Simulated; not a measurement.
## EuO in the antiNiAs structure, explained

The computed numbers are results of PBEsol, scalar-relativistic (collinear spin) in a plane-wave PAW code at 420 eV, Γ-centred 10×10×6 mesh, 0.05 eV Gaussian smearing. The datasets are the program's generated set soft_2.

This is a trial structure; measured cells of the compound in the Crystallography Open Database are in space group Fm-3m (rock salt).

The relaxed structure (symmetry read at 0.01 Å). Symmetry: P6_3/mmc, No. 194, hexagonal system. Conventional cell: a = 3.456 Å, b = 3.456 Å, c = 5.917 Å, α = 90.00°, β = 90.00°, γ = 120.00°. Eu (site symmetry -6m2) is surrounded by 6 O at 2.48 Å. O (site symmetry -3m) has 6 Eu at 2.48 Å as nearest neighbours. (Shells end 15 % past the nearest neighbour.)

Results at this level of theory:

- Volume: 15.31 Å³/atom
- Band gap: zero (metallic)
- Density of states at the Fermi level: about 0.3 states/(eV·atom)
- Magnetic state: ferromagnetic (the only order tried)
- Site spin moments: Eu 6.53; O -0.07 μB
- Spin moment of the cell: 14.00 μB
- f electrons (orthogonalised atomic orbitals): Eu 6.77
- Formation energy from the elements (0 K, uncorrected): -2.90 eV/atom
- Bulk modulus (Birch–Murnaghan): 115 GPa
- Pressure derivative B0′: 4.4

Formal charges Eu²⁺, O²⁻ leave Eu²⁺ with an open 4f⁷ shell. Exchange should fill one spin channel of a half-filled shell and leave an insulator, so a metal points to the functional or the structure. The run still finds no gap: within 0.1 eV of the Fermi level the projected states are 92 % Eu 4f.

Question: What moment should the f shell carry?

Answer: Hund's first rule gives Eu²⁺ with 7 f electrons 7 unpaired spins, a spin moment of 7 μB; the run has 6.53 μB on Eu (atomic spheres) and 6.77 f electrons on orthogonalised orbitals. The moment is close to the ion's, so in this run the shell is localised and nearly fully polarised.

Question: How stiff is it, in energy terms?

Answer: B0·V0 = 114.7 GPa × 15.31 Å³ = 10.96 eV/atom sets the scale: near the minimum ΔE ≈ ½ B0 V0 x², with x = V/V0 − 1, and a pressure of 1.1 GPa squeezes the volume by about 1 %. At the ends of the curve: x = −4.0 % predicts 8.8 meV/atom and the run gives 9.5; x = +4.0 % predicts 8.7 meV/atom and the run gives 8.1. Compression costs more and expansion less than the parabola says, since the crystal stiffens as it shrinks; B0′ measures that.

Semilocal functionals without a Hubbard U often give a metal, as here, for f-electron compounds that are insulators. Scalar-relativistic only: spin–orbit splittings of the heavy atoms' levels are missing. Site moments are of spin, integrated over atomic spheres. Only parallel moments were tried, so the real magnetic order may be another.

Run times: 5 of the runs behind this (inputs of 4 atoms) took 18 to 30 s of wall time each (median 21 s), on 4 threads (processor not recorded). The program was a development build.
